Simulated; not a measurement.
Wanted: the native input for a run.

```
Task                : relaxation of cell and atoms
Functional          : RPBE
Dispersion          : D4
Potentials or basis : built-in PAW
Cutoff              : 420 eV (not typed: the program's choice for these potentials)
k mesh              : 9 × 9 × 6
Occupations         : fermi-dirac, width 0.05 eV
Spin                : no spin polarisation
```

Crystal: AgAu.

```xyz
2
Lattice="3.0574 0.0000 0.0000 0.0000 3.0574 0.0000 0.0000 0.0000 4.2953" Properties=species:S:1:pos:R:3 pbc="T T T"
Ag    0.0000    0.0000    0.0000
Au    1.5287    1.5287    2.1476
```

The cell was built by a generator and needn't be a form met in nature.

One way to write it, as run:

input.yaml

```yaml
crystal:
  lattice:
    - [3.05738032, 0.0, 0.0]
    - [0.0, 3.05738032, 0.0]
    - [0.0, 0.0, 4.29529298]
  atoms:
    - { symbol: Ag, position: [0.0, 0.0, 0.0] }
    - { symbol: Au, position: [0.5, 0.5, 0.5] }
hamiltonian:
  xc: rpbe
  pseudopotentials: { kind: paw }
  dispersion: d4
kpoints:
  mp_grid: { grid: [9, 9, 6] }
scf:
  occupations: { method: fermi_dirac, width: 0.05 }
output:
  forces: true
  stress: true
  eigenvalues: true
  write_density: true
  write_potential: true
  elf: true
  volumetric_format: npy
relax:
  f_tol: 0.01
  max_steps: 40
  cell: { stress_tol: 0.05 }
```

Potentials or basis: built-in PAW.

The run is started by

```console
$ dft run input.yaml --threads 2 --pin off --max-ram 5632MiB --backend cpu --events-out ev --progress --plain --runs-dir out
```

Results of the run:

```
Relaxed volume                         : 16.96 Å³/atom
Relaxed cell                           : a = 2.865 Å, b = 2.865 Å, c = 4.134 Å, α = 90.00°, β = 90.00°, γ = 90.00°
Space group after relaxing (to 0.05 Å) : P4/mmm (No. 123)
Energy gained by relaxing              : 166.9 meV/atom
Ionic steps                            : 7
Pressure after relaxing                : 0.0 GPa
Band gap on the k mesh                 : none (metal or under the smearing width)
```

Caveat: the volume moved by over 15 %; the plane-wave basis is chosen anew once the cell has moved, so the energies of steps on either side of that aren't comparable; pairwise dispersion overbinds metals, which lowers pressure and volume; the PAW data sets come from PBE, with cores solved anew for the run's functional, which leaves a small shift of forces and pressure.

It took 24 s on 2 threads of Intel(R) Xeon(R) Processor @ 2.70GHz, with other jobs on the host, peak memory 0.41 GiB.
